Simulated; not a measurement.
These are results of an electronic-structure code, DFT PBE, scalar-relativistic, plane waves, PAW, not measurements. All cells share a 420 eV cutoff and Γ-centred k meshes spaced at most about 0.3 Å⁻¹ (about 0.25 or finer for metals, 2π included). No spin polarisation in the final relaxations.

All energies are static (0 K, no zero-point motion). All come from trial cells, and lower structures may exist.

Question: Order these relaxed structures of Be2ZnTe3 by energy, lowest first, with the energy over the lowest of them.
A.

Space group I4/mmm (No. 139). a = 3.912 Å, b = 3.912 Å, c = 16.480 Å, α = 90.00°, β = 90.00°, γ = 90.00°
```csv
atom,site,symmetry,x,y,z
Be,4e,4mm,0.5000,0.5000,0.1689
Zn,2a,4/mmm,0.0000,0.0000,0.0000
Te,4e,4mm,0.5000,0.5000,0.3249
Te,2b,4/mmm,0.5000,0.5000,0.0000
```

B.

Space group P-3m1 (No. 164). a = 3.870 Å, b = 3.870 Å, c = 9.645 Å, α = 90.00°, β = 90.00°, γ = 120.00°
```csv
atom,site,symmetry,x,y,z
Be,2d,3m.,0.6667,0.3333,0.3336
Zn,1a,-3m.,0.0000,0.0000,0.0000
Te,2d,3m.,0.3333,0.6667,0.1881
Te,1b,-3m.,0.0000,0.0000,0.5000
```

Answer: B (0 meV/atom), A (19 meV/atom). Forms: B Be and Zn ordered on rock salt sites, P-3m1; A Be and Zn ordered on rock salt sites, I4/mmm. Counting Te atoms around Be and Zn (those within 1.25 times the shortest such distance or 1.15 times the sum of covalent radii): B has Be 6, Zn 6; A has Be 6, Zn 6. Even the lowest lies +0.05 eV/atom against the elements.

Spin–orbit coupling, which can matter for Te, is left out. Cells relaxed within their symmetry can be saddle points. Some structure types and database cells were kept out of the candidates from the start, so a known form may be missing.

Cost: of two of the runs behind this (PBE cell relaxation; inputs of 6 atoms), the shorter needed 66 s of wall time and the longer 4.1 min, on one thread of Intel Xeon Platinum 8488C (Sapphire Rapids). Launch command: `dft run input.yaml --threads 1 --pin off --max-ram 2560MiB --backend cpu --events-out ev --progress --plain --runs-dir out`. The hosts were shared, and the program was a development build.
